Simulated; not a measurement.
TlI built on the zincblende prototype (r2SCAN geometry), in the program:

```cif
data_structure
_symmetry_space_group_name_H-M 'F-43m'
_symmetry_Int_Tables_number 216
_cell_length_a 7.8866
_cell_length_b 7.8866
_cell_length_c 7.8866
_cell_angle_alpha 90.000
_cell_angle_beta 90.000
_cell_angle_gamma 90.000
_cell_volume 490.54
loop_
_atom_site_label
_atom_site_type_symbol
_atom_site_symmetry_multiplicity
_atom_site_Wyckoff_symbol
_atom_site_fract_x
_atom_site_fract_y
_atom_site_fract_z
_atom_site_occupancy
Tl1 Tl 4 a 0.00000 0.00000 0.00000 1
I1 I 4 d 0.25000 0.25000 0.75000 1
```

G0W0@PBE with 461 empty bands, a screening cutoff of 140 eV and a 4×4×4 mesh (PAW, contour deformation) gives 4.035 eV over the mesh points, from a PBE gap of 2.626 eV; it sums over 476 bands with 459 plane waves in the screening and a wave cutoff of 420 eV. No extrapolation in bands, cutoff or mesh was made for G0W0. Spin-unpolarised throughout. Whether this structure exists isn't addressed.

**Question.** Estimate the gap with starting point HSE06.

**Answer.** 4.415 eV (+0.380 eV), from a Kohn-Sham gap of 3.317 eV.

**Question.** Estimate the gap with empty bands 199, screening cutoff 80 eV.

**Answer.** 3.875 eV (-0.160 eV), from a Kohn-Sham gap of 2.626 eV.

**Question.** Another run gave a Kohn-Sham gap of 2.626 eV and a G0W0 gap of 4.103 eV, summing over 862 bands with 869 plane waves in the screening and a wave cutoff of 420 eV. What was changed?

**Answer.** Empty bands 847, screening cutoff 210 eV. The counts of bands and plane waves show it.

Spin-orbit coupling is left out; in compounds of Pb, Bi, Tl or Hg it can lower a gap by up to about 1 eV, split its edges or invert the bands.

With a shallow d shell on the cation, G0W0 converges slowly in bands and cutoff, so these values are in doubt.

Run times: 4 timed runs behind this (inputs of 2 atoms) took 58 s to 28 min of wall time each, on 2 threads of Intel Xeon Platinum 8259CL (Skylake/Cascade Lake). Launch command: `dft run input.yaml --threads 2 --pin off --max-ram 3686MiB --backend cpu --events-out ev --progress --plain --runs-dir out`. The hosts were shared, and the program was a development build.
